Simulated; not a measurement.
Trial structure of InSbO2, not yet relaxed:

```
In Sb O
1.0
     4.57035    0.00000    0.00000
    -2.28518    3.95804    0.00000
     0.00000    0.00000    4.92117
In Sb O
1 1 2
Cartesian
  0.0000 0.0000 2.4606
  0.0000 0.0000 0.0000
  0.0000 2.6387 2.4606
  2.2852 1.3193 2.4606
```

Level of theory: DFT PBE, scalar-relativistic, plane waves, PAW. Cutoff 420 eV; k points 6×6×4 on the computed 4-atom cell (Γ-centred); Gaussian smearing, width 0.10 eV; no spin polarisation.

The zero of energy is the elements' standard structures at the same level (O₂ as a molecule); no fitted shifts are applied.

Question: What does a single point on this coarse mesh give?

Answer: The pressure is 0.0 GPa (the mean over three directions, positive in compression), the largest force is 0.00 eV/Å (symmetry fixes the atoms), and the energy is +0.99 eV/atom against the elements. The shortest distance is 2.46 Å.

Question: How much does it gain on relaxing, and where does it end?

Answer: Relaxing gains about 0.81 eV/atom (the start's value is from the coarse mesh, so the gain is rough) in 20 ionic steps and ends at +0.17 eV/atom on the finer mesh. The symmetry stays P6/mmm (No. 191). The volume per atom shrinks by 9.8 %, from 22.3 to 20.1 Å³. The shortest distance goes from 2.46 Å (In–Sb) to 2.21 Å (In–O and O–O). The ratio c/a of the conventional cell changes by a factor of 1.53. Conventional cell: a = 3.833 Å, c = 6.308 Å. Around In lie 6 O at 2.21 Å and 2 Sb at 3.15 Å; Sb is surrounded by 2 In at 3.15 Å; around O lie 3 In at 2.21 Å and 3 O at 2.21 Å.

The last run used a 12×12×8 mesh (in the run's order of axes) for its 4-atom cell and Gaussian smearing of 0.10 eV. These runs have no spin–orbit coupling, which can matter for Sb. The relaxation can't lower the symmetry of the start. A structure relaxed within its symmetry needn't be a true minimum. Another cell of InSbO2 relaxed alike, in R-3m, lies 1.33 eV/atom lower, so this cell isn't the stable form at this level.

Wall time of the runs with 4 atoms in the input, where recorded: PBE single point, 0.87 s; PBE cell relaxation (3 runs), 12 s to 2.5 min each. They ran on one thread of AMD EPYC 9R45 (Zen 5). Launch command: `dft run input.yaml --threads 1 --pin off --max-ram 2560MiB --backend cpu --events-out ev --progress --plain --runs-dir out`. The times give a sense of scale, and aren't a controlled comparison. The hosts were shared, so the times are rough. The program was a development build.
